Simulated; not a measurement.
A 15-atom cell of La₄Y₂O₉ built on the B-type structure (relaxed group C2/m) at its r2SCAN geometry, run at 3 levels of theory. All values are calculated for a non-magnetic cell, which may be hypothetical.

The PBE+SOC input:
```yaml
crystal:
  lattice:
    - [6.860980767, -1.9263436387, -0.2206899411]
    - [6.860980767, 1.9263436387, -0.2206899411]
    - [-1.7595499889, 0.0, 8.8087221995]
  atoms:
    - { symbol: "Y", position: [0.6397441409, 0.6397441409, 0.5340886563] }
    - { symbol: "Y", position: [0.3602558591, 0.3602558591, 0.4659113437] }
    - { symbol: La, position: [0.0215864236, 0.0215864236, 0.8044121987] }
    - { symbol: La, position: [0.6966997495, 0.6966997495, 0.1486799686] }
    - { symbol: La, position: [0.3033002505, 0.3033002505, 0.8513200314] }
    - { symbol: La, position: [0.9784135764, 0.9784135764, 0.1955878013] }
    - { symbol: O, position: [0.182398063, 0.182398063, 0.3498091152] }
    - { symbol: O, position: [0.8276894702, 0.8276894702, 0.0060137894] }
    - { symbol: O, position: [0.8491288223, 0.8491288223, 0.3347232624] }
    - { symbol: O, position: [0.5029809808, 0.5029809808, 0.3473309849] }
    - { symbol: O, position: [0.4970190192, 0.4970190192, 0.6526690151] }
    - { symbol: O, position: [0.5, 0.5, 0.0] }
    - { symbol: O, position: [0.1723105298, 0.1723105298, 0.9939862106] }
    - { symbol: O, position: [0.1508711777, 0.1508711777, 0.6652767376] }
    - { symbol: O, position: [0.817601937, 0.817601937, 0.6501908848] }
kpoints:
  mp_grid: { grid: [8, 8, 4] }
  band_path:
    path:
      - [0.0, 0.0, 0.0]
      - [-0.2707599224, 0.2707599224, 0.0]
      - [-0.7292400776, -0.2707599224, 0.0]
      - [-0.5, -0.5, 0.0]
      - [-0.5, -0.5, 0.5]
      - [-0.7364523067, -0.2635476933, 0.5]
      - [-0.2635476933, 0.2635476933, 0.5]
      - [0.0, 0.0, 0.5]
      - [-0.5, 0.0, 0.5]
      - [0.25, -0.255208, -0.5]
      - [0.328125, -0.328125, 0.0]
    npoints: 1
hamiltonian:
  xc: pbe
scf:
  occupations: { method: fixed }
  n_extra_bands: 14
magnetization:
  noncollinear: true
  spin_orbit: true
output:
  forces: true
  stress: true
  eigenvalues: true
```

Main results, then, where recorded, the levels near the gap in eV from the Fermi energy (columns number the bands from 0), one row a point of the path (Γ, C, C₂, Y₂, M₂, D, D₂, A, L₂, (1/4, -0.255, -1/2), C₂–Y₂ (0.25)):
```
Crystal: 15 atoms, lattice volume = 231.347 Å³
Symmetry: 4 space group operations + 4 with time reversal
Magnetic group: BNS 12.59 (UNI 66)
```
```
Basis set: ecut = 420 eV, 4521 PW (Γ)
k-points: 78 of 256
SCF 1 converged in 13 iterations: F = -37856.316854 eV  dr2 = 8.59e-9
Free energy (F): -37856.316854 eV
Fermi energy:    9.731102 eV
--- Forces (eV/Å), atoms counted from 1 ---
  atom   1  Y       0.01620      0.00000      0.01164
  atom   2  Y     -0.01620      0.00000    -0.01164
  atom   3  La      0.03389      0.00000    -0.00337
  atom   4  La      0.02836      0.00000    -0.00666
  atom   5  La    -0.02836      0.00000      0.00666
  atom   6  La    -0.03389      0.00000      0.00337
  atom   7  O     -0.00228      0.00000    -0.04670
  atom   8  O       0.00084      0.00000      0.00372
  atom   9  O     -0.00366      0.00000    -0.02716
  atom  10  O     -0.00434      0.00000    -0.04062
  atom  11  O       0.00434      0.00000      0.04062
  atom  12  O       0.00000      0.00000      0.00000
  atom  13  O     -0.00084      0.00000    -0.00372
  atom  14  O       0.00366      0.00000      0.02716
  atom  15  O       0.00228      0.00000      0.04670
--- Stress (GPa, compression-positive) ---
        1.728539       0.000000      -0.086785
        0.000000       1.506052       0.000000
       -0.086785       0.000000       1.520737
  P = ⅓ Tr σ = 1.5851 GPa (15.851 kbar)
```

PBE+SOC gives an indirect gap of 3.81 eV, from k = (1/4, -0.255, -1/2) to C₂–Y₂ (0.25 of the way from C₂); the least direct gap is 3.95 eV at L₂.

Q: Another run on the same cell gave
```
Basis set: ecut = 500 eV, 5843 PW (Γ)
k-points: 78 of 256
SCF 1 converged in 9 iterations: F = -37927.621949 eV  dr2 = 5.58e-8
Free energy (F): -37927.621949 eV
Fermi energy:    9.445481 eV
--- Forces (eV/Å), atoms counted from 1 ---
  atom   1  Y       0.00088      0.00000    -0.00014
  atom   2  Y     -0.00088      0.00000      0.00014
  atom   3  La      0.00053      0.00000      0.00119
  atom   4  La    -0.00005      0.00000    -0.00045
  atom   5  La      0.00005      0.00000      0.00045
  atom   6  La    -0.00053      0.00000    -0.00119
  atom   7  O      0.00000      0.00000      0.00080
  atom   8  O       0.00008      0.00000      0.00065
  atom   9  O     -0.00024      0.00000      0.00049
  atom  10  O       0.00009      0.00000      0.00069
  atom  11  O     -0.00009      0.00000    -0.00069
  atom  12  O       0.00000      0.00000      0.00000
  atom  13  O     -0.00008      0.00000    -0.00065
  atom  14  O       0.00024      0.00000    -0.00049
  atom  15  O       0.00000      0.00000    -0.00080
--- Stress (GPa, compression-positive) ---
        0.005411       0.000000       0.003172
        0.000000       0.005473       0.000000
        0.003172       0.000000       0.006179
  P = ⅓ Tr σ = 0.0057 GPa (0.057 kbar)
```
```tsv
band_56	band_57	band_58	band_59	band_60	band_61	band_62
-0.305	-0.246	-0.154	-0.071	4.575	4.805	5.045
-0.405	-0.369	-0.248	-0.138	4.317	4.683	4.955
-0.405	-0.369	-0.248	-0.138	4.317	4.683	4.955
-0.532	-0.440	-0.262	-0.100	4.396	4.960	4.983
-0.510	-0.457	-0.296	-0.282	4.663	4.931	5.090
-0.445	-0.379	-0.295	-0.002	4.483	4.544	5.107
-0.445	-0.379	-0.295	-0.002	4.483	4.544	5.107
-0.308	-0.191	-0.180	-0.124	4.754	4.891	5.181
-0.487	-0.319	-0.234	-0.014	4.384	4.676	5.003
-0.450	-0.385	-0.301	0.001	4.506	4.560	5.067
-0.342	-0.220	-0.197	-0.169	4.212	4.649	4.942
```
Which level of theory and mesh gave it?

A: It is r2SCAN, on 8×8×4; the blocks that differ from the first input, but for the band path:
```yaml
hamiltonian:
  xc: r2scan
scf:
  occupations: { method: fixed }
  n_extra_bands: 7
```
(magnetization left out)
With r2SCAN the valence top lies at k = (1/4, -0.255, -1/2) and the conduction bottom at C₂–Y₂ (0.25 of the way from C₂), 4.21 eV higher; the smallest vertical gap, at C₂–Y₂ (0.45 of the way from C₂), is 4.37 eV. The mean stress is close to zero (0.01 GPa).

HSE06. Against the first input these blocks differ (the band path and keys that only write files left aside):
```yaml
kpoints:
  mp_grid: { grid: [4, 4, 2] }
hamiltonian:
  xc: hse06
scf:
  occupations: { method: fixed }
  n_extra_bands: 7
```
(magnetization left out)

```
Basis set: ecut = 420 eV, 4521 PW (Γ)
k-points: 14 of 32
SCF 1 stopped early in 3 iterations: F = -37833.592122 eV  dr2 = 1.35e-3
Exchange kernel: α = 0.2500, screened, ω = 0.2079 Å⁻¹, Wigner–Seitz truncation, v(0) = 1040.0114 eV·Å³, q-mesh 4×4×2
SCF 2 stopped early in 8 iterations: F = -37855.297820 eV  dr2 = 3.93e-5
hybrid outer 1: dexx = +9.837e-2 eV, tail = 3.24e-4 eV
SCF 3 converged in 8 iterations: F = -37855.293762 eV  dr2 = 1.79e-9
hybrid outer 2: dexx = +8.848e-6 eV, tail = 7.94e-8 eV, Δε = 4.90e-3 eV, ΔF = 8.59e-3 eV/Å
SCF 4 converged in 2 iterations: F = -37855.293762 eV  dr2 = 6.19e-10
hybrid outer 3: dexx = +1.274e-9 eV, tail = 1.37e-9 eV, Δε = 5.16e-5 eV, ΔF = 1.17e-4 eV/Å
Free energy (F): -37855.293762 eV
Fermi energy:    8.736232 eV
--- Forces (eV/Å), atoms counted from 1 ---
  atom   1  Y     -0.06944      0.00000      0.04731
  atom   2  Y       0.06944      0.00000    -0.04731
  atom   3  La      0.18596      0.00000    -0.08980
  atom   4  La      0.16995      0.00000    -0.09815
  atom   5  La    -0.16995      0.00000      0.09815
  atom   6  La    -0.18596      0.00000      0.08980
  atom   7  O       0.01865      0.00000    -0.06127
  atom   8  O       0.02042      0.00000    -0.01577
  atom   9  O     -0.01537      0.00000    -0.04030
  atom  10  O       0.05212      0.00000    -0.05307
  atom  11  O     -0.05212      0.00000      0.05307
  atom  12  O       0.00000      0.00000      0.00000
  atom  13  O     -0.02042      0.00000      0.01577
  atom  14  O       0.01537      0.00000      0.04030
  atom  15  O     -0.01865      0.00000      0.06127
--- Stress (GPa, compression-positive) ---
       -0.895977       0.000000      -0.352529
        0.000000      -1.358487       0.000000
       -0.352530       0.000000      -1.297037
  P = ⅓ Tr σ = -1.1838 GPa (-11.838 kbar)
```
```tsv
band_56	band_57	band_58	band_59	band_60	band_61	band_62
-0.307	-0.243	-0.147	-0.038	5.745	5.990	6.214
-0.420	-0.391	-0.241	-0.143	5.400	5.854	6.205
-0.420	-0.391	-0.241	-0.143	5.400	5.854	6.205
-0.540	-0.455	-0.243	-0.080	5.494	6.284	6.342
-0.527	-0.494	-0.301	-0.284	5.826	6.113	6.442
-0.460	-0.390	-0.296	-0.001	5.588	5.683	6.425
-0.460	-0.390	-0.296	-0.001	5.588	5.683	6.425
-0.319	-0.179	-0.170	-0.105	5.973	6.114	6.373
-0.508	-0.321	-0.229	-0.017	5.468	5.820	6.293
-0.466	-0.394	-0.302	0.001	5.615	5.698	6.378
-0.350	-0.208	-0.196	-0.176	5.283	5.821	6.189
```

With HSE06 the valence top lies at k = (1/4, -0.255, -1/2) and the conduction bottom at C₂–Y₂ (0.25 of the way from C₂), 5.28 eV higher; the smallest vertical gap, at C₂–Y₂ (0.25 of the way from C₂), is 5.46 eV. The mean pressure at these positions is -1.2 GPa, compression counted positive. (The program warns that its thresholds are loose for a hybrid's stress.)

The hybrids run on coarser meshes, which limits their stresses and small splittings of levels.

Totals of different functionals, or with and without spin-orbit coupling, can't be compared.

Only the levels marked +SOC include spin-orbit coupling.

The meshes of the hybrids are coarse, so their gaps aren't converged to the digits shown.

Timing: 6 timed runs behind this (inputs of 15 atoms) took 10 s to 5.4 min of wall time each (median 37 s), on one NVIDIA H100 GPU, with 2 threads of AMD EPYC 7R13 (Zen 3). Among them: r2SCAN single point, 10 s; PBE band structure, 19 s; r2SCAN relaxation, 38 s; HSE06 single point, 2.2 min; PBE relaxation, 5.4 min. Each time covers all that its run computed. The hosts were shared, so the times are rough. The program was a development build.
